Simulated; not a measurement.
## Structure optimisation: osmium, simple cubic

Method: DFT, revPBE, plane waves (420 eV) with PAW, scalar-relativistic. (PAW data from PBE, frozen cores regenerated.)

k-point mesh 13×13×13, Fermi-Dirac smearing 0.1 eV, no spin polarisation. Cell and atoms relax.

Starting structure:

```yaml
crystal:
  lattice:
    - [2.4722656457, 0.0, 0.0]
    - [0.0, 2.4722656457, 0.0]
    - [0.0, 0.0, 2.4722656457]
  atoms:
    - { symbol: Os, position: [0.0, 0.0, 0.0] }
hamiltonian:
  xc: revpbe
  pseudopotentials:
    kind: paw
    paw:
      Os: "pseudopotentials/Os.paw"
basis:
  ecutwfc: 420
  fft_grid_basis: typed
kpoints:
  mp_grid: { grid: [13, 13, 13], shift: [0, 0, 0] }
magnetization:
  spin_polarized: false
scf:
  occupations: { method: fermi_dirac, width: 0.1 }
relax:
  max_steps: 60
  f_tol: 0.01
  cell: {}
output:
  write_density: true
  write_potential: true
  elf: true
  volumetric_format: npy
```

Q: What cell does the relaxation end in?

A: Pm-3m with a = 2.565 Å; 16.88 Å³ per atom against 15.11 at the start (11.7 %).

Q: How much energy does the relaxation gain?

A: 186.3 meV per atom.

Path of the relaxation (the plane waves are chosen anew near the end, which can shift the energy a little):

```csv
step,E − E(final) (meV/atom),V (Å³/atom),P (GPa),max force (eV/Å)
0,186.27,15.111,37.47,0.000
1,16.66,17.466,-8.29,0.000
2,1.32,16.987,-1.64,0.000
3,0.71,16.873,0.11,0.000
4,0.71,16.880,0.00,0.000
5,0.00,16.880,-0.02,0.000
```

Timing: the revPBE relaxation behind this took 6.1 s of wall time on 2 threads (processor not recorded). The program was a development build.
